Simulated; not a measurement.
Ca2TeS as one 4-atom ordering (R-3m) on the rocksalt lattice, relaxed with r2SCAN: 5 runs in a plane-wave code, each a calculation of independent-particle optics. The symmetry is R-3m (No. 166, trigonal); conventional cell a = 4.257 Å, c = 21.042 Å, 27.52 Å³ an atom. S is surrounded by 6 Ca at 2.92 Å; Te is surrounded by 6 Ca at 3.12 Å; Ca is surrounded by 3 S at 2.92 Å and 3 Te at 3.12 Å. The structure was generated, not taken from experiment, and needn't be the ground state; spin polarisation is off.

```xyz
4
Lattice="2.1284 1.2288 7.0139 -2.1284 1.2288 7.0139 0.0000 -2.4577 7.0139" Properties=species:S:1:pos:R:3 pbc="T T T"
S     2.1284    1.2288    7.0139
Te    0.0000    0.0000   10.5209
Ca    0.0000    0.0000    5.4356
Ca    0.0000    0.0000   15.6061
```

On meshes this coarse, single peaks can be features of the mesh. No local fields, no excitons; the zone sum runs over the cells of the mesh, and ε∞ includes the bands left out of the spectrum. Up to four peaks are listed, those above 15 % of the tallest and inside the complete range; the four can differ from row to row. Rows marked drawn have settings drawn at random (some not listed).

| functional | k mesh | broadening (eV) | scissors (eV) | range (eV) | settings | direct gap on the mesh before scissors (eV) | ε∞ xx | ε∞ yy | ε∞ zz | complete up to (eV) | tallest peaks of mean ε₂ (eV) |
| --- | --- | --- | --- | --- | --- | --- | --- | --- | --- | --- | --- |
| PBE | 6×6×6 | 0.1 | 0.00 | 0–13 | chosen | 2.27 | 6.58 | 6.58 | 6.57 | 13.0 | 4.40 5.15 5.55 6.05 |
| r2SCAN | 6×6×6 | 0.1 | 0.00 | 0–13 | chosen | 2.66 | 5.70 | 5.70 | 5.72 | 13.0 | 5.20 5.75 6.10 6.65 |
| LDA | 6×6×6 | 0.1 | 0.00 | 0–13 | chosen | 2.14 | 6.91 | 6.91 | 6.91 | 13.0 | 4.70 5.00 5.40 5.95 |
| PBE | 6×6×6 | 0.1 | 0.88 (to HSE06) | 0–13 | chosen | 2.27 | 5.75 | 5.75 | 5.76 | 13.0 | 5.25 6.00 6.40 6.90 |
| r2SCAN | 4×4×4 | 0.4 | 0.00 | 0–30 | drawn | 2.65 | 5.72 | 5.72 | 5.74 | 30.0 | 5.90 10.50 27.60 |

The fundamental gap is indirect (1.39 eV with PBE on 6×6×6); the table holds the direct one.

No spin-orbit coupling is included; it can move band edges with weight on the heavy atoms by tenths of an eV.

Timing: 5 timed runs behind this (inputs of 4 atoms) needed 59 s to 2.7 min of wall time each (median 1.8 min), on 4 threads of Arm Neoverse N1. Launch command: `dft run input.yaml --threads 4 --pin off --max-ram 3686MiB --backend cpu --events-out ev --progress --plain --runs-dir out`. The hosts were shared with other jobs. The program was a development build.
